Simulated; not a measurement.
The following input was run with an electronic-structure code.

```yaml
crystal:
  lattice:
    - [16.4, 0.0, 0.0]
    - [0.0, 16.3, 0.0]
    - [0.0, 0.0, 6.8862611004]
  atoms:
    - { symbol: Pb, position: [0.6452286659, 0.5, 0.6666666667] }
    - { symbol: Pb, position: [0.5448781258, 0.6389680351, 0.6666666667] }
    - { symbol: Pb, position: [0.6174924588, 0.5858869691, 0.1666666667] }
    - { symbol: Pb, position: [0.3825075412, 0.5858869691, 0.6666666667] }
    - { symbol: Pb, position: [0.4551218742, 0.6389680351, 0.1666666667] }
    - { symbol: Pb, position: [0.3825075412, 0.4141130309, 0.6666666667] }
    - { symbol: Pb, position: [0.3547713341, 0.5, 0.1666666667] }
    - { symbol: Pb, position: [0.5448781258, 0.3610319649, 0.6666666667] }
    - { symbol: Pb, position: [0.4551218742, 0.3610319649, 0.1666666667] }
    - { symbol: Pb, position: [0.6174924588, 0.4141130309, 0.1666666667] }
    - { symbol: Se, position: [0.6946528313, 0.6422911893, 0.8333333333] }
    - { symbol: Se, position: [0.7406041315, 0.5, 0.3333333333] }
    - { symbol: Se, position: [0.4256492345, 0.7302319806, 0.8333333333] }
    - { symbol: Se, position: [0.5743507655, 0.7302319806, 0.3333333333] }
    - { symbol: Se, position: [0.2593958685, 0.5, 0.8333333333] }
    - { symbol: Se, position: [0.3053471687, 0.6422911893, 0.3333333333] }
    - { symbol: Se, position: [0.4256492345, 0.2697680194, 0.8333333333] }
    - { symbol: Se, position: [0.3053471687, 0.3577088107, 0.3333333333] }
    - { symbol: Se, position: [0.6946528313, 0.3577088107, 0.8333333333] }
    - { symbol: Se, position: [0.5743507655, 0.2697680194, 0.3333333333] }
basis:
  ecutwfc: 420
kpoints:
  mp_grid: { grid: [1, 1, 7] }
hamiltonian:
  xc: pbesol
scf:
  occupations: { method: gaussian, width: 0.05 }
output:
  forces: true
  stress: true
  eigenvalues: true
  populations: true
  write_density: true
  write_potential: true
  elf: true
  volumetric_format: npy
relax:
  adjacent_minimum: "off"
  f_tol: 0.02
  max_steps: 45
  cell: { fix: [a, b, alpha, beta, gamma], stress_tol: 0.03 }
```

Command:
```bash
dft run input.yaml --threads 4 --pin off --max-ram 9216MiB --backend cpu --events-out ev --progress --plain --runs-dir out
```

Level of theory: DFT PBEsol, scalar-relativistic, plane waves, PAW.

Abridged output:

```
Pseudopotentials: kind: paw
Pseudopotential: Pb, paw, valence charge 14, recommended cutoff 420 eV (normal)
Pseudopotential: Se, paw, valence charge 16, recommended cutoff 420 eV (normal)
Functional definition: PBEsol
Crystal: 20 atoms, lattice volume = 1840.835 Å³
Basis set: ecut = 420 eV, 35987 PW (Γ), exchange–correlation on 240×240×96 points (8 copies of the dense FFT grid, shifted against one another)
Bands: 180, of which v1, the nominal top of the filled ones, is band 150 counted from 1 (149 counted from 0)
Symmetry: 4 space group operations
Space group: Pmc21 (ITA 26), of the structure as read, at distance tolerance 1.2e-4 Å
k-points: 4 of 7 (time reversal used)
Initial density: superposition of atomic densities (neutral atoms: chi_scale 0, normalization atom), corrected by the library's trained network
Initial wavefunctions: pseudopotential atomic-orbital guess
Functional: x = pbesol(κ = 0.804, μ = 0.12345679), c = pbesol(β = 0.046)
SCF iter   1: F=—  HF=-171786.618764 eV  |F-HF|=—  |Δ(HF+E_count)|=         —  Δρ=3.36e-3  dr2=2.61e-1  ethr=1.77e-3  ⟨swp⟩=7.2  Hψ=3317  notcnv=0  defer=49
SCF iter   2: F=—  HF=-171786.563897 eV  |F-HF|=—  |Δ(HF+E_count)|=   5.49e-2  Δρ=1.45e-3  dr2=1.12e-1  ethr=8.69e-5  ⟨swp⟩=2.0  Hψ=1053  notcnv=0  defer=90
SCF iter   3: F=—  HF=-171786.562024 eV  |F-HF|=—  |Δ(HF+E_count)|=   1.87e-3  Δρ=9.95e-4  dr2=9.72e-2  ethr=3.73e-5  ⟨swp⟩=2.8  Hψ=1147  notcnv=0  defer=90
SCF iter   4: F=—  HF=-171786.549391 eV  |F-HF|=—  |Δ(HF+E_count)|=   1.26e-2  Δρ=2.15e-4  dr2=1.05e-3  ethr=3.24e-5  ⟨swp⟩=2.0  Hψ=776  notcnv=0  defer=90
SCF iter   5: F=—  HF=-171786.549906 eV  |F-HF|=—  |Δ(HF+E_count)|=   5.16e-4  Δρ=6.06e-5  dr2=6.72e-5  ethr=3.51e-7  ⟨swp⟩=4.0  Hψ=1532  notcnv=0  defer=90
SCF iter   6: F=—  HF=-171786.549794 eV  |F-HF|=—  |Δ(HF+E_count)|=   1.13e-4  Δρ=1.88e-5  dr2=1.12e-5  ethr=2.24e-8  ⟨swp⟩=3.0  Hψ=1320  notcnv=0  defer=90
SCF iter   7: F=—  HF=-171786.549794 eV  |F-HF|=—  |Δ(HF+E_count)|=   9.09e-7  Δρ=1.01e-5  dr2=9.74e-6  ethr=3.74e-9  ⟨swp⟩=2.0  Hψ=1214  notcnv=0  defer=90
SCF iter   8: F=—  HF=-171786.549793 eV  |F-HF|=—  |Δ(HF+E_count)|=   9.91e-7  Δρ=4.73e-6  dr2=1.57e-6  ethr=3.25e-9  ⟨swp⟩=2.0  Hψ=748  notcnv=0  defer=90
SCF iter   9: F=—  HF=-171786.549793 eV  |F-HF|=—  |Δ(HF+E_count)|=   4.95e-9  Δρ=1.65e-6  dr2=1.04e-7  ethr=5.23e-10  ⟨swp⟩=2.0  Hψ=768  notcnv=0  defer=90
SCF iter  10: F=-171786.549793 eV  HF=-171786.549794 eV  |F-HF|=4.52e-8  |Δ(HF+E_count)|=   4.52e-8  Δρ=9.63e-7  dr2=5.42e-8  ethr=3.33e-11  ⟨swp⟩=22.2  Hψ=6650  notcnv=0
SCF 1 converged in 10 iterations: F = -171786.549793 eV  dr2 = 5.42e-8
relax step   1: F+E_penalty+E_count = -171786.54979349 eV  Δ(F+E_penalty+E_count) = +0.000e0 eV  max|allowed force component| = 2.223e0 eV/Å  Δτ_max = 0.0000 Å  P = +3.566 GPa  Ω = 1840.835 Å³  fix = [a, b, alpha, beta, gamma]  reactions: a +4.567, b +4.567 GPa (10 SCF iters, dr2 threshold 1.00e-7 eV, accepted)
Crystal: 20 atoms, lattice volume = 1863.065 Å³
Basis set: ecut = 420 eV, 36443 PW (Γ), exchange–correlation on 240×240×96 points (8 copies of the dense FFT grid, shifted against one another)
Initial density: handed on by an earlier stage of this run
Initial wavefunctions: those handed on with the density
SCF iter   1: F=—  HF=-171790.866082 eV  |F-HF|=—  |Δ(HF+E_count)|=         —  Δρ=4.07e-3  dr2=3.56e-1  ethr=1.19e-4  ⟨swp⟩=5.8  Hψ=3591  notcnv=0  defer=2
SCF iter   2: F=—  HF=-171790.831833 eV  |F-HF|=—  |Δ(HF+E_count)|=   3.42e-2  Δρ=1.99e-3  dr2=1.76e-1  ethr=1.19e-4  ⟨swp⟩=4.2  Hψ=1062  notcnv=0  defer=21
SCF iter   3: F=—  HF=-171790.824169 eV  |F-HF|=—  |Δ(HF+E_count)|=   7.66e-3  Δρ=1.50e-3  dr2=9.72e-2  ethr=5.86e-5  ⟨swp⟩=4.5  Hψ=1287  notcnv=0  defer=45
SCF iter   4: F=—  HF=-171790.815587 eV  |F-HF|=—  |Δ(HF+E_count)|=   8.58e-3  Δρ=4.24e-4  dr2=1.94e-3  ethr=3.24e-5  ⟨swp⟩=2.8  Hψ=845  notcnv=0  defer=45
SCF iter   5: F=—  HF=-171790.816339 eV  |F-HF|=—  |Δ(HF+E_count)|=   7.52e-4  Δρ=5.62e-5  dr2=6.28e-5  ethr=6.45e-7  ⟨swp⟩=2.0  Hψ=1350  notcnv=0  defer=47
SCF iter   6: F=—  HF=-171790.816350 eV  |F-HF|=—  |Δ(HF+E_count)|=   1.09e-5  Δρ=2.86e-5  dr2=1.68e-5  ethr=2.09e-8  ⟨swp⟩=2.0  Hψ=1227  notcnv=0  defer=47
SCF iter   7: F=—  HF=-171790.816365 eV  |F-HF|=—  |Δ(HF+E_count)|=   1.51e-5  Δρ=1.47e-5  dr2=2.11e-5  ethr=5.60e-9  ⟨swp⟩=2.2  Hψ=959  notcnv=0  defer=47
SCF iter   8: F=—  HF=-171790.816363 eV  |F-HF|=—  |Δ(HF+E_count)|=   1.92e-6  Δρ=6.20e-6  dr2=2.96e-6  ethr=5.60e-9  ⟨swp⟩=2.0  Hψ=748  notcnv=0  defer=47
SCF iter   9: F=-171790.816363 eV  HF=-171790.816363 eV  |F-HF|=4.30e-8  |Δ(HF+E_count)|=   2.24e-8  Δρ=2.09e-6  dr2=1.80e-7  ethr=6.67e-10  ⟨swp⟩=23.5  Hψ=7420  notcnv=0
SCF 2 converged in 9 iterations: F = -171790.816363 eV  dr2 = 1.80e-7
relax step   2: F+E_penalty+E_count = -171790.81636310 eV  Δ(F+E_penalty+E_count) = -4.267e0 eV  max|allowed force component| = 1.036e0 eV/Å  Δτ_max = 0.1998 Å  P = +1.927 GPa  Ω = 1863.065 Å³  energy of the carried Pulay correction = -8.212e-4 eV  fix = [a, b, alpha, beta, gamma]  reactions: a +2.229, b +2.230 GPa (9 SCF iters, dr2 threshold 2.00e-6 eV, accepted)
Crystal: 20 atoms, lattice volume = 1880.427 Å³
Basis set: ecut = 420 eV, 36807 PW (Γ), exchange–correlation on 240×240×96 points (8 copies of the dense FFT grid, shifted against one another)
SCF iter   1: F=—  HF=-171792.192259 eV  |F-HF|=—  |Δ(HF+E_count)|=         —  Δρ=3.32e-3  dr2=6.86e-1  ethr=2.29e-4  ⟨swp⟩=5.0  Hψ=3460  notcnv=0  defer=1
SCF iter   2: F=—  HF=-171792.224696 eV  |F-HF|=—  |Δ(HF+E_count)|=   3.24e-2  Δρ=2.78e-3  dr2=9.17e-1  ethr=2.29e-4  ⟨swp⟩=6.0  Hψ=1127  notcnv=0  defer=21
SCF iter   3: F=—  HF=-171792.102872 eV  |F-HF|=—  |Δ(HF+E_count)|=   1.22e-1  Δρ=1.30e-3  dr2=2.26e-2  ethr=2.29e-4  ⟨swp⟩=3.0  Hψ=894  notcnv=0  defer=93
SCF iter   4: F=—  HF=-171792.103401 eV  |F-HF|=—  |Δ(HF+E_count)|=   5.29e-4  Δρ=2.73e-4  dr2=9.70e-4  ethr=7.55e-6  ⟨swp⟩=2.0  Hψ=785  notcnv=0  defer=93
SCF iter   5: F=—  HF=-171792.103460 eV  |F-HF|=—  |Δ(HF+E_count)|=   5.91e-5  Δρ=8.49e-5  dr2=1.16e-4  ethr=3.23e-7  ⟨swp⟩=2.0  Hψ=1248  notcnv=0  defer=93
SCF iter   6: F=—  HF=-171792.103501 eV  |F-HF|=—  |Δ(HF+E_count)|=   4.03e-5  Δρ=1.74e-5  dr2=2.02e-5  ethr=3.87e-8  ⟨swp⟩=2.5  Hψ=1022  notcnv=0  defer=93
SCF iter   7: F=—  HF=-171792.103509 eV  |F-HF|=—  |Δ(HF+E_count)|=   7.70e-6  Δρ=2.13e-5  dr2=5.22e-5  ethr=6.74e-9  ⟨swp⟩=2.0  Hψ=944  notcnv=0  defer=93  recentre
SCF iter   8: F=-171792.103501 eV  HF=-171792.103501 eV  |F-HF|=2.13e-8  |Δ(HF+E_count)|=   7.21e-6  Δρ=4.64e-6  dr2=6.92e-7  ethr=6.67e-10  ⟨swp⟩=21.0  Hψ=7476  notcnv=0
SCF 3 converged in 8 iterations: F = -171792.103501 eV  dr2 = 6.92e-7
   ...
SCF 6 converged in 8 iterations: F = -171792.441660 eV  dr2 = 3.28e-8
relax step   6: F+E_penalty+E_count = -171792.44165999 eV  Δ(F+E_penalty+E_count) = -1.232e-2 eV  max|allowed force component| = 1.181e-2 eV/Å  Δτ_max = 0.0161 Å  P = +0.032 GPa  Ω = 1848.282 Å³  energy of the carried Pulay correction = -2.769e-4 eV  fix = [a, b, alpha, beta, gamma]  reactions: a +0.030, b +0.032 GPa (8 SCF iters, dr2 threshold 2.50e-7 eV, accepted)
Crystal: 20 atoms, lattice volume = 1851.790 Å³
Basis set: ecut = 420 eV, 36235 PW (Γ), exchange–correlation on 240×240×96 points (8 copies of the dense FFT grid, shifted against one another)
SCF iter   1: F=—  HF=-171792.442477 eV  |F-HF|=—  |Δ(HF+E_count)|=         —  Δρ=1.06e-4  dr2=4.32e-4  ethr=1.62e-7  ⟨swp⟩=3.0  Hψ=2997  notcnv=0
SCF iter   2: F=—  HF=-171792.442497 eV  |F-HF|=—  |Δ(HF+E_count)|=   1.98e-5  Δρ=6.88e-5  dr2=4.83e-4  ethr=1.44e-7  ⟨swp⟩=2.0  Hψ=829  notcnv=0
SCF iter   3: F=—  HF=-171792.442433 eV  |F-HF|=—  |Δ(HF+E_count)|=   6.46e-5  Δρ=4.40e-5  dr2=3.60e-5  ethr=1.44e-7  ⟨swp⟩=2.0  Hψ=789  notcnv=0
SCF iter   4: F=—  HF=-171792.442395 eV  |F-HF|=—  |Δ(HF+E_count)|=   3.73e-5  Δρ=1.21e-5  dr2=2.70e-6  ethr=1.20e-8  ⟨swp⟩=2.0  Hψ=809  notcnv=0
SCF iter   5: F=—  HF=-171792.442265 eV  |F-HF|=—  |Δ(HF+E_count)|=   1.31e-4  Δρ=5.13e-6  dr2=1.40e-6  ethr=9.00e-10  ⟨swp⟩=3.0  Hψ=1320  notcnv=0
SCF iter   6: F=—  HF=-171792.442265 eV  |F-HF|=—  |Δ(HF+E_count)|=   1.54e-7  Δρ=1.42e-6  dr2=6.15e-8  ethr=4.68e-10  ⟨swp⟩=2.0  Hψ=820  notcnv=0
SCF iter   7: F=—  HF=-171792.442265 eV  |F-HF|=—  |Δ(HF+E_count)|=   1.82e-8  Δρ=6.05e-7  dr2=8.82e-9  ethr=2.05e-11  ⟨swp⟩=2.0  Hψ=880  notcnv=0
SCF iter   8: F=—  HF=-171792.442265 eV  |F-HF|=—  |Δ(HF+E_count)|=   7.57e-9  Δρ=3.78e-7  dr2=1.55e-8  ethr=1.00e-12  ⟨swp⟩=11.2  Hψ=4667  notcnv=0
SCF iter   9: F=-171792.442265 eV  HF=-171792.442265 eV  |F-HF|=1.75e-10  |Δ(HF+E_count)|=   1.86e-9  Δρ=1.06e-7  dr2=4.29e-10  ethr=1.00e-12  ⟨swp⟩=6.8  Hψ=3934  notcnv=0
SCF 7 converged in 9 iterations: F = -171792.442265 eV  dr2 = 4.29e-10
relax step   7: F+E_penalty+E_count = -171792.44226474 eV  Δ(F+E_penalty+E_count) = -6.048e-4 eV  max|allowed force component| = 2.594e-3 eV/Å  Δτ_max = 0.0053 Å  P =  0.000 GPa  Ω = 1851.790 Å³  energy of the carried Pulay correction = -4.067e-4 eV  fix = [a, b, alpha, beta, gamma]  reactions: a -0.001, b +0.001 GPa (9 SCF iters, dr2 threshold 2.83e-9 eV, accepted)
Initial wavefunctions: pseudopotential atomic-orbital guess (no wavefunctions were taken with the density)
SCF iter   1: F=—  HF=-171792.423124 eV  |F-HF|=—  |Δ(HF+E_count)|=         —  Δρ=1.06e-4  dr2=4.79e-6  ethr=6.36e-8  ⟨swp⟩=6.8  Hψ=5586  notcnv=0
SCF iter   2: F=—  HF=-171792.435941 eV  |F-HF|=—  |Δ(HF+E_count)|=   1.28e-2  Δρ=5.29e-5  dr2=1.34e-6  ethr=1.60e-9  ⟨swp⟩=3.0  Hψ=1205  notcnv=0  defer=1
SCF iter   3: F=—  HF=-171792.442316 eV  |F-HF|=—  |Δ(HF+E_count)|=   6.37e-3  Δρ=9.34e-6  dr2=2.76e-6  ethr=4.48e-10  ⟨swp⟩=3.0  Hψ=1104  notcnv=0  defer=1
SCF iter   4: F=—  HF=-171792.442571 eV  |F-HF|=—  |Δ(HF+E_count)|=   2.55e-4  Δρ=4.27e-6  dr2=1.85e-7  ethr=4.48e-10  ⟨swp⟩=3.0  Hψ=834  notcnv=0  defer=1
SCF iter   5: F=—  HF=-171792.442656 eV  |F-HF|=—  |Δ(HF+E_count)|=   8.52e-5  Δρ=9.99e-7  dr2=5.19e-9  ethr=6.17e-11  ⟨swp⟩=3.0  Hψ=938  notcnv=0  defer=1
SCF iter   6: F=—  HF=-171792.442665 eV  |F-HF|=—  |Δ(HF+E_count)|=   8.75e-6  Δρ=2.35e-7  dr2=1.40e-9  ethr=1.73e-12  ⟨swp⟩=3.5  Hψ=1493  notcnv=0  defer=1
SCF iter   7: F=—  HF=-171792.442665 eV  |F-HF|=—  |Δ(HF+E_count)|=   7.71e-7  Δρ=1.32e-7  dr2=1.73e-9  ethr=1.00e-12  ⟨swp⟩=3.0  Hψ=906  notcnv=0  defer=1
SCF iter   8: F=-171792.442665 eV  HF=-171792.442665 eV  |F-HF|=1.75e-9  |Δ(HF+E_count)|=   1.09e-8  Δρ=3.66e-8  dr2=3.99e-11  ethr=1.00e-12  ⟨swp⟩=14.2  Hψ=4494  notcnv=0
SCF 8 converged in 8 iterations: F = -171792.442665 eV  dr2 = 3.99e-11
WARN: The output density's exchange-correlation potential varies sharply where the density is thin. Do not read a vacuum level from v_tot or v_xc, or from such a field of the output density. On a cell that repeats whose density bears no net charge and no dipole along the vacuum's axis use v_es (v_loc + v_h of the components); under efield.dipole_correction with no amplitude use v_es + v_field, which holds any external_charges[].barrier, or the levels of the report's work_function block, which leave it out; under a non-zero efield.amplitude the vacuum is tilted and has no level; on a cell that repeats and bears such a dipole with no correction it is tilted too, and efield.dipole_correction wi ...
SCF converged after 8 iterations
Free energy (F): -171792.442665 eV
Harris-Foulkes:  -171792.442665 eV  (|F-HF|=1.75e-9)
Internal energy: -171792.442665 eV  (E = F + TS)
E sigma→0 (E₀):  -171792.442665 eV
Fermi energy:    -0.971370 eV
--- Per-component energies (eV) ---
  E_band       = -7205.398399
  E_kinetic    = 4066.926512
  E_local      = -126174.961127  (includes V_loc(G=0)·N_el)
  E_nonlocal   = -2406.033561
  E_hartree    = 60388.230839
  E_xc         = -3214.604407
  E_vxc        = -2295.305048  (∫ρ·V_xc dr)
  E_paw        = -121232.778303  (= ΣΔE_a)
  E_vpaw       = -1172.481325  (= ΣTr[D̂ρ^β])
  E_aug_tail   = -0.005448  (compensation charges beyond the density's cutoff)
  E_ewald      = 16770.077160
  E_core_change = 10.705670  (= ΣΔE_core)
  E_smearing   =  0.000000  (= −TS)
--- Forces (eV/Å), atoms counted from 1 ---
  atom   1  Pb     0.00006530     0.00000000    -0.00123170
  atom   2  Pb     0.00055015     0.00036590    -0.00101380
  atom   3  Pb     0.00122570     0.00099218    -0.00019669
  atom   4  Pb    -0.00122570     0.00099218    -0.00019669
  atom   5  Pb    -0.00055015     0.00036590    -0.00101380
  atom   6  Pb    -0.00122570    -0.00099218    -0.00019669
  atom   7  Pb    -0.00006530     0.00000000    -0.00123170
  atom   8  Pb     0.00055015    -0.00036590    -0.00101380
  atom   9  Pb    -0.00055015    -0.00036590    -0.00101380
  atom  10  Pb     0.00122570    -0.00099218    -0.00019669
  atom  11  Se    -0.00081192    -0.00065224     0.00092150
  atom  12  Se    -0.00260393     0.00000000     0.00027424
  atom  13  Se     0.00056048    -0.00180835     0.00076784
  atom  14  Se    -0.00056048    -0.00180835     0.00076784
  atom  15  Se     0.00260393     0.00000000     0.00027424
  atom  16  Se     0.00081192    -0.00065224     0.00092150
  atom  17  Se     0.00056048     0.00180835     0.00076784
  atom  18  Se     0.00081192     0.00065224     0.00092150
  atom  19  Se    -0.00081192     0.00065224     0.00092150
  atom  20  Se    -0.00056048     0.00180835     0.00076784
--- Stress (GPa, compression-positive) ---
       -0.001288       0.000000       0.000000
        0.000000       0.000570       0.000000
        0.000000       0.000000      -0.001260
  P = ⅓ Tr σ = -0.0007 GPa (-0.007 kbar)
--- Band table (eV) ---
  k-point 0: bands = ["-48.1364", "-48.1364", "-48.1354", "-48.1354", "-48.1354", "-48.1354", "-48.1342", "-48.1342", "-48.1332", "-48.1332", "-48.1332", "-48.1332", "-48.1327", "-48.1327", "-48.1327", "-48.1327", "-48.1304", "-48.1304", "-48.1304", "-48.1304", "-48.1102", "-48.1102", "-48.1092", "-48.1092", "-48.1092", "-48.1092", "-48.1063", "-48.1063", "-48.1063", "-48.1063", "-48.1022", "-48.1022", "-48.1013", "-48.1013", "-48.1013", "-48.1013", "-48.0987", "-48.0987", "-48.0987", "-48.0987", "-48.0965", "-48.0965", "-48.0955", "-48.0955", "-48.0955", "-48.0955", "-48.0928", "-48.0928", "-48.0928", "-48.0928", "-17.9211", "-17.8649", "-17.8644", "-17.8586", "-17.8585", "-17.8554", "-17.8 ...
  k-point 1: bands = ["-48.1364", "-48.1364", "-48.1354", "-48.1354", "-48.1354", "-48.1354", "-48.1342", "-48.1342", "-48.1332", "-48.1332", "-48.1332", "-48.1332", "-48.1327", "-48.1327", "-48.1327", "-48.1327", "-48.1304", "-48.1304", "-48.1304", "-48.1304", "-48.1102", "-48.1102", "-48.1092", "-48.1092", "-48.1092", "-48.1092", "-48.1063", "-48.1063", "-48.1063", "-48.1063", "-48.1022", "-48.1022", "-48.1013", "-48.1013", "-48.1013", "-48.1013", "-48.0987", "-48.0987", "-48.0987", "-48.0987", "-48.0965", "-48.0965", "-48.0955", "-48.0955", "-48.0955", "-48.0955", "-48.0928", "-48.0928", "-48.0928", "-48.0928", "-17.9184", "-17.8676", "-17.8671", "-17.8584", "-17.8580", "-17.8578", "-17.8 ...
  k-point 2: bands = ["-48.1364", "-48.1364", "-48.1354", "-48.1354", "-48.1354", "-48.1354", "-48.1342", "-48.1342", "-48.1332", "-48.1332", "-48.1332", "-48.1332", "-48.1327", "-48.1327", "-48.1327", "-48.1327", "-48.1304", "-48.1304", "-48.1304", "-48.1304", "-48.1102", "-48.1102", "-48.1092", "-48.1092", "-48.1092", "-48.1092", "-48.1063", "-48.1063", "-48.1063", "-48.1063", "-48.1022", "-48.1022", "-48.1013", "-48.1013", "-48.1013", "-48.1013", "-48.0987", "-48.0987", "-48.0987", "-48.0987", "-48.0965", "-48.0965", "-48.0955", "-48.0955", "-48.0955", "-48.0955", "-48.0928", "-48.0928", "-48.0928", "-48.0928", "-17.9102", "-17.8732", "-17.8729", "-17.8659", "-17.8657", "-17.8631", "-17.8 ...
  k-point 3: bands = ["-48.1364", "-48.1364", "-48.1354", "-48.1354", "-48.1354", "-48.1354", "-48.1342", "-48.1342", "-48.1332", "-48.1332", "-48.1332", "-48.1332", "-48.1327", "-48.1327", "-48.1327", "-48.1327", "-48.1304", "-48.1304", "-48.1304", "-48.1304", "-48.1102", "-48.1102", "-48.1092", "-48.1092", "-48.1092", "-48.1092", "-48.1063", "-48.1063", "-48.1063", "-48.1063", "-48.1022", "-48.1022", "-48.1013", "-48.1013", "-48.1013", "-48.1013", "-48.0987", "-48.0987", "-48.0987", "-48.0987", "-48.0965", "-48.0965", "-48.0955", "-48.0955", "-48.0955", "-48.0955", "-48.0928", "-48.0928", "-48.0928", "-48.0928", "-17.8972", "-17.8807", "-17.8764", "-17.8763", "-17.8736", "-17.8735", "-17.8 ...
--- Relaxed structure (7 steps of the walk, 7 accepted, 1 SCFs on fresh bases) ---
  F+E_penalty+E_count = -171792.44266538 eV   max|allowed force component| = 2.604e-3 eV/Å   (the final SCF, on the basis selected at the relaxed cell)
  cell:  # Å, volume = 1851.7905 Å³
    - [16.4, 0.0, 0.0]
    - [0.0, 16.3, 0.0]
    - [0.0, 0.0, 6.92724252]
  atoms:
    - { symbol: Pb, position: [0.67183287, 0.5, 0.66445193] }
    - { symbol: Pb, position: [0.55311343, 0.66414811, 0.66439372] }
    - { symbol: Pb, position: [0.63887057, 0.60152631, 0.16394899] }
    - { symbol: Pb, position: [0.36112942, 0.60152631, 0.66394899] }
    - { symbol: Pb, position: [0.44688656, 0.66414811, 0.16439372] }
    - { symbol: Pb, position: [0.36112942, 0.39847368, 0.66394899] }
    - { symbol: Pb, position: [0.32816712, 0.5, 0.16445193] }
    - { symbol: Pb, position: [0.55311343, 0.33585188, 0.66439372] }
    - { symbol: Pb, position: [0.44688656, 0.33585188, 0.16439372] }
    - { symbol: Pb, position: [0.63887057, 0.39847368, 0.16394899] }
    - { symbol: Se, position: [0.71475432, 0.65704641, 0.83573698] }
    - { symbol: Se, position: [0.76527483, 0.5, 0.33564242] }
    - { symbol: Se, position: [0.41807293, 0.75377494, 0.83587311] }
    - { symbol: Se, position: [0.58192706, 0.75377494, 0.33587311] }
    - { symbol: Se, position: [0.23472516, 0.5, 0.83564242] }
    - { symbol: Se, position: [0.28524567, 0.65704641, 0.33573698] }
    - { symbol: Se, position: [0.41807293, 0.24622505, 0.83587311] }
    - { symbol: Se, position: [0.28524567, 0.34295358, 0.33573698] }
    - { symbol: Se, position: [0.71475432, 0.34295358, 0.83573698] }
    - { symbol: Se, position: [0.58192706, 0.24622505, 0.33587311] }
--- Löwdin populations: 20 sites ---
  site symbol q [e]
     0     Pb     13.6747
     1     Pb     13.6752
     2     Pb     13.6750
     3     Pb     13.6750
     4     Pb     13.6752
     5     Pb     13.6750
     6     Pb     13.6747
     7     Pb     13.6752
     8     Pb     13.6752
     9     Pb     13.6750
    10     Se     16.2447
    11     Se     16.2443
    12     Se     16.2441
    13     Se     16.2441
    14     Se     16.2443
    15     Se     16.2447
    16     Se     16.2441
    17     Se     16.2447
    18     Se     16.2447
    19     Se     16.2441
  spilling = 0.002686 (of n_electrons = 300.000000)
```

The relaxation met its thresholds.

The run took 12 min on 4 threads of Arm Neoverse V1 (shared host), peak memory 5.3 GiB.

Spin–orbit coupling is left out, which can shift energies with elements as heavy as these.